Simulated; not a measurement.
A relaxation computed with an electronic-structure code, from input to last step.

```yaml
crystal:
  lattice:
    - [4.58862912, 2.64924625, 0.0]
    - [0.0, 5.2984925, 4.89453773]
    - [4.58862912, -2.64924625, 4.89453773]
  atoms:
    - { symbol: V, position: [0.0458178058, 0.626580003, 0.621783702] }
    - { symbol: V, position: [0.5402334414, 0.1318651192, 0.1274184887] }
    - { symbol: V, position: [0.9588912509, 0.7108924862, 0.0387153118] }
    - { symbol: V, position: [0.4666026226, 0.8755125586, 0.8699168786] }
    - { symbol: Sn, position: [0.0447654721, 0.2899950609, 0.9586469274] }
    - { symbol: Sn, position: [0.5433220094, 0.7925893841, 0.4505249571] }
    - { symbol: Sn, position: [0.9624667917, 0.3753016751, 0.3751816734] }
    - { symbol: Sn, position: [0.4607779489, 0.2039931558, 0.5439323741] }
    - { symbol: Au, position: [0.0364763162, 0.9534504863, 0.2957670903] }
    - { symbol: Au, position: [0.5412410897, 0.4589796457, 0.7946282796] }
    - { symbol: Au, position: [0.964020353, 0.0435368257, 0.7047986018] }
    - { symbol: Au, position: [0.4556717113, 0.5430880064, 0.2154209113] }
  symmetry: { detect: false }
basis:
  ecutwfc: 420
kpoints:
  mp_grid: { grid: [3, 2, 2], shift: [0.0, 0.5, 0.5] }
hamiltonian:
  xc: pbe
scf:
  occupations: { method: gaussian, width: 0.1 }
  lower_state_search: "off"
output:
  forces: true
  stress: true
  eigenvalues: true
relax:
  adjacent_minimum: "off"
  f_tol: 0.04
  max_steps: 50
  cell: { stress_tol: 0.3 }
```

```bash
dft run input.yaml --threads 4 --pin off --max-ram 9216MiB --backend cpu --events-out ev --progress --plain --runs-dir out
```

The calculation used an electronic-structure code, DFT PBE, scalar-relativistic, plane waves, PAW.

Of 27 frames 10 are shown, positions in Å and forces in eV/Å; the SCF threshold varies from step to step. Steps run on the plane waves of an earlier cell, with a Pulay correction in the pressure. The basis is chosen afresh for the last frame, the zero of the energies, and can be on the way; energy and pressure step there, also at an unchanged geometry. The mark taken_back stands on steps that the optimiser undid.

```xyz
12
Lattice="4.5886 2.6492 0.0000 0.0000 5.2985 4.8945 4.5886 -2.6492 4.8945" Properties=species:S:1:pos:R:3:forces:R:3 pbc="T T T" step=1 free_energy_over_end_meV_per_atom=227.54 pressure_GPa=-7.31
V     3.0634    1.7941    6.1102    0.1360   -0.3310    1.0240
V     3.0636    1.7923    1.2691    0.1640   -0.1640   -0.9120
V     4.5776    6.2044    3.6690   -0.9320    0.4910   -0.0470
V     6.1328    3.5704    8.5431    0.8160   -0.4330   -0.0720
Sn    4.6043   -0.8846    6.1115   -0.1440    0.0390    0.0320
Sn    4.5604    4.4454    6.0845   -0.1420    0.0250    0.0880
Sn    6.1380    3.5444    3.6733    0.5310    0.7010   -0.0370
Sn    4.6102    0.8606    3.6608    0.1350    0.1210    0.1220
Au    1.5245    4.3649    6.1143   -0.0730    0.3290   -0.7440
Au    6.1298    1.7606    6.1358   -0.0820    0.2980    0.7100
Au    7.6576    0.9174    3.6628    0.1990   -1.5590    0.0310
Au    3.0794    3.5140    3.7126   -0.6080    0.4830   -0.1960
12
Lattice="4.4481 2.8060 0.0021 0.1128 5.4207 4.7075 4.3504 -2.6329 4.7295" Properties=species:S:1:pos:R:3:forces:R:3 pbc="T T T" step=4 free_energy_over_end_meV_per_atom=54.42 pressure_GPa=0.84
V     2.9164    1.6685    6.2270    0.0120    0.0500   -0.0280
V     2.9268    1.7517    0.8631    0.0780    0.0920   -0.0490
V     4.2546    6.3088    3.5424    0.0820    0.0220    0.0680
V     6.1277    3.7153    8.2592   -0.1530   -0.0340   -0.0970
Sn    4.3059   -0.8637    5.8000    0.0210   -0.0480    0.0530
Sn    4.4395    4.6749    5.9986   -0.0530   -0.0450    0.0130
Sn    6.1706    4.0204    3.5307    0.0070   -0.0870    0.0170
Sn    4.6992    1.2741    3.5646   -0.0230    0.1000    0.0190
Au    1.4687    4.5665    5.7108    0.0920    0.1840   -0.0430
Au    5.7467    1.9568    6.1062   -0.0460    0.1160    0.0800
Au    7.4871    0.8320    3.5202   -0.0130   -0.3610   -0.0690
Au    3.0009    3.7542    3.5234   -0.0040    0.0100    0.0350
12
Lattice="4.2515 2.9149 0.0531 -0.0245 5.9704 4.6166 4.3108 -2.9196 4.5226" Properties=species:S:1:pos:R:3:forces:R:3 pbc="T T T" step=7 free_energy_over_end_meV_per_atom=21.35 pressure_GPa=1.16
V     2.8086    1.6707    5.9287    0.0140   -0.0590   -0.1170
V     2.9136    1.7361    0.8440   -0.0330   -0.0420    0.0660
V     4.0368    6.6854    3.6111   -0.0830    0.0310    0.0470
V     5.8604    3.9355    7.9884   -0.0640   -0.0880    0.0330
Sn    4.1522   -0.9494    5.4565   -0.0230    0.0800   -0.1130
Sn    4.2531    5.2274    6.0043   -0.0680   -0.0220    0.1580
Sn    5.8080    4.3062    3.4764   -0.0120   -0.0610   -0.0720
Sn    4.5656    1.5275    3.4909   -0.0840   -0.1240    0.0200
Au    1.3652    5.1717    5.5976    0.2070    0.0570   -0.1190
Au    5.4802    2.1711    5.9945    0.1080    0.0520    0.0460
Au    7.2676    0.4078    3.2777   -0.0490    0.1620    0.0370
Au    2.7874    4.0076    3.4974    0.0870    0.0150    0.0140
12
Lattice="4.2122 2.8752 0.1155 -0.0649 6.0763 4.6915 4.3995 -2.9863 4.5745" Properties=species:S:1:pos:R:3:forces:R:3 pbc="T T T" step=10 free_energy_over_end_meV_per_atom=16.76 pressure_GPa=-0.01 taken_back
V     2.7965    1.5698    6.0347   -0.0010    0.0860    0.0560
V     2.9903    1.6823    0.9426   -0.0380   -0.0320    0.0200
V     3.9425    6.7529    3.8296    0.0220    0.0020    0.0760
V     5.8659    3.8550    8.1395   -0.1200   -0.0610   -0.0690
Sn    4.2111   -0.9496    5.3839    0.0890    0.0620    0.0190
Sn    4.3099    5.3052    6.2740    0.0360    0.0520   -0.0590
Sn    5.7141    4.3987    3.5840   -0.0880    0.0180   -0.0300
Sn    4.5076    1.6374    3.5399    0.1420   -0.0930   -0.0360
Au    1.5214    5.1688    5.6674   -0.0100    0.0130    0.0080
Au    5.4356    2.1318    6.0960    0.0070   -0.0910    0.0070
Au    7.2410    0.2623    3.3675   -0.0410   -0.0140    0.0370
Au    2.8155    4.0802    3.4450    0.0010    0.0590   -0.0300
12
Lattice="4.1659 2.8308 0.1681 -0.0795 6.1098 4.7337 4.4625 -3.0339 4.6364" Properties=species:S:1:pos:R:3:forces:R:3 pbc="T T T" step=13 free_energy_over_end_meV_per_atom=12.62 pressure_GPa=0.19
V     2.7850    1.4667    6.1750    0.0100    0.0220    0.0160
V     3.0049    1.6201    1.0338   -0.1170   -0.0480   -0.0500
V     3.8879    6.7579    3.9893    0.0500    0.0120   -0.0880
V     5.8108    3.7403    8.2290   -0.1610   -0.0260    0.1080
Sn    4.3240   -0.9172    5.3891    0.1650   -0.0050   -0.0700
Sn    4.3322    5.3301    6.4417   -0.0200   -0.0440    0.0070
Sn    5.6512    4.4514    3.7296    0.0120    0.0550    0.0810
Sn    4.5174    1.6974    3.5525    0.0820   -0.0240   -0.0260
Au    1.6084    5.1275    5.6834    0.0720    0.0360   -0.0110
Au    5.4042    2.0136    6.1495   -0.0240   -0.1280   -0.0060
Au    7.2012    0.1358    3.4994    0.0060    0.0370   -0.0010
Au    2.8352    4.1190    3.3724   -0.0740    0.1110    0.0390
12
Lattice="4.1754 2.7561 0.1523 -0.1429 6.0411 4.7591 4.5272 -3.0841 4.6938" Properties=species:S:1:pos:R:3:forces:R:3 pbc="T T T" step=15 free_energy_over_end_meV_per_atom=6.89 pressure_GPa=0.14
V     2.7048    1.1656    6.3645   -0.0450    0.1020   -0.0080
V     3.0319    1.5370    1.0362    0.0140   -0.1350   -0.1020
V     3.8348    6.7042    4.0168    0.1150    0.0930    0.2300
V     5.6897    3.4424    8.3353   -0.1370    0.1310   -0.1030
Sn    4.5164   -0.9461    5.3537   -0.0330   -0.1760    0.0800
Sn    4.3529    5.2185    6.5430   -0.0370   -0.0790    0.0810
Sn    5.6952    4.5397    3.8461    0.1270   -0.0360    0.0780
Sn    4.5570    1.8082    3.4856    0.0710    0.0100    0.1330
Au    1.6696    4.9691    5.7273    0.1190   -0.0840   -0.0650
Au    5.3221    1.7153    6.1374    0.0000    0.0810   -0.0330
Au    7.1730   -0.0207    3.5484   -0.0140    0.1910   -0.1740
Au    2.8800    4.2468    3.2521   -0.1800   -0.0980   -0.1170
12
Lattice="4.1965 2.7924 0.0947 -0.1487 6.0173 4.7790 4.4393 -3.0380 4.6713" Properties=species:S:1:pos:R:3:forces:R:3 pbc="T T T" step=18 free_energy_over_end_meV_per_atom=3.28 pressure_GPa=0.24
V     2.6191    1.1682    6.4355   -0.0210    0.0560   -0.1860
V     3.0191    1.5245    0.9503   -0.0090    0.0480    0.0340
V     3.8702    6.7521    3.9873   -0.0250   -0.0830    0.0640
V     5.5917    3.5045    8.3119    0.0580   -0.0570    0.0230
Sn    4.4412   -0.9496    5.3926    0.0160    0.0120    0.0310
Sn    4.2925    5.2312    6.5316   -0.0280    0.0320   -0.0120
Sn    5.7467    4.5901    3.8577    0.0580   -0.0230   -0.0040
Sn    4.5821    1.8586    3.4037    0.0250   -0.0050    0.0370
Au    1.6657    4.9084    5.6796   -0.0470   -0.0100    0.0420
Au    5.1982    1.7814    6.0910   -0.0130   -0.0030   -0.0180
Au    7.1009    0.0974    3.4537    0.0250    0.0220    0.0160
Au    2.8649    4.2650    3.1893   -0.0390    0.0110   -0.0270
12
Lattice="4.2140 2.8054 0.0684 -0.1445 5.9874 4.7408 4.4340 -3.0599 4.6770" Properties=species:S:1:pos:R:3:forces:R:3 pbc="T T T" step=21 free_energy_over_end_meV_per_atom=1.21 pressure_GPa=0.10
V     2.5940    1.1356    6.3855   -0.0170   -0.0140    0.0080
V     3.0307    1.5370    0.9509    0.0110   -0.0200   -0.0260
V     3.8767    6.7231    3.9431   -0.0230    0.0340    0.0160
V     5.6169    3.4727    8.2642    0.0110    0.0120   -0.0190
Sn    4.4556   -0.9756    5.4041    0.0010    0.0070   -0.0140
Sn    4.2801    5.2010    6.4864    0.0150   -0.0210    0.0110
Sn    5.7844    4.5887    3.7970    0.0050    0.0000    0.0110
Sn    4.6191    1.8483    3.3960    0.0100   -0.0020    0.0190
Au    1.6506    4.8812    5.6364   -0.0060   -0.0040    0.0010
Au    5.1751    1.7512    6.0854   -0.0090   -0.0020   -0.0010
Au    7.1372    0.0892    3.4414   -0.0040    0.0110   -0.0090
Au    2.8710    4.2464    3.1401    0.0070   -0.0010    0.0040
12
Lattice="4.1704 2.8227 0.0580 -0.1823 6.0682 4.7225 4.4182 -3.1448 4.6714" Properties=species:S:1:pos:R:3:forces:R:3 pbc="T T T" step=24 free_energy_over_end_meV_per_atom=0.59 pressure_GPa=-0.03
V     2.5293    1.0366    6.3445   -0.0060   -0.0250   -0.0390
V     3.0288    1.5370    0.9357    0.0310   -0.0230   -0.0320
V     3.7851    6.8039    3.9401   -0.0330    0.0280    0.0560
V     5.5342    3.4529    8.2269   -0.0070    0.0360    0.0070
Sn    4.4292   -1.0471    5.3685   -0.0030   -0.0040   -0.0110
Sn    4.2470    5.2746    6.4989   -0.0040   -0.0470   -0.0210
Sn    5.7201    4.6750    3.7885    0.0060    0.0020    0.0170
Sn    4.6026    1.8905    3.4080    0.0040    0.0230    0.0380
Au    1.6152    4.9749    5.6232    0.0120   -0.0020   -0.0070
Au    5.0953    1.6789    6.0928   -0.0040    0.0100   -0.0080
Au    7.0797   -0.0047    3.3716    0.0140    0.0080   -0.0080
Au    2.8403    4.3069    3.1257   -0.0110   -0.0050    0.0070
12
Lattice="4.1459 2.8329 0.0468 -0.1939 6.0882 4.6920 4.4165 -3.2153 4.6955" Properties=species:S:1:pos:R:3:forces:R:3 pbc="T T T" step=27 free_energy_over_end_meV_per_atom=0.00 pressure_GPa=-0.03
V     2.4809    0.9076    6.2916    0.0240    0.0000   -0.0180
V     3.0483    1.5383    0.9295   -0.0090    0.0140    0.0060
V     3.7309    6.8403    3.9496    0.0120   -0.0090   -0.0300
V     5.5147    3.4133    8.2002   -0.0350    0.0040    0.0120
Sn    4.4234   -1.1298    5.3632   -0.0090   -0.0040   -0.0120
Sn    4.2405    5.2709    6.5002    0.0110   -0.0200   -0.0010
Sn    5.6990    4.7243    3.7821   -0.0060   -0.0100    0.0180
Sn    4.6132    1.9197    3.4480    0.0090    0.0210    0.0110
Au    1.6019    5.0235    5.6066   -0.0020   -0.0020    0.0000
Au    5.0333    1.5822    6.1262   -0.0100   -0.0010    0.0120
Au    7.0676   -0.0863    3.3201    0.0170    0.0050    0.0020
Au    2.8258    4.3339    3.1014   -0.0010    0.0030   -0.0020
```

The run took 2.4 min on 4 threads of Intel(R) Xeon(R) Platinum 8259CL CPU @ 2.50GHz (Skylake/Cascade Lake), on a shared host, peak memory 0.96 GiB.

The k mesh is coarse. Spin–orbit coupling is left out, which can shift energies with elements as heavy as these.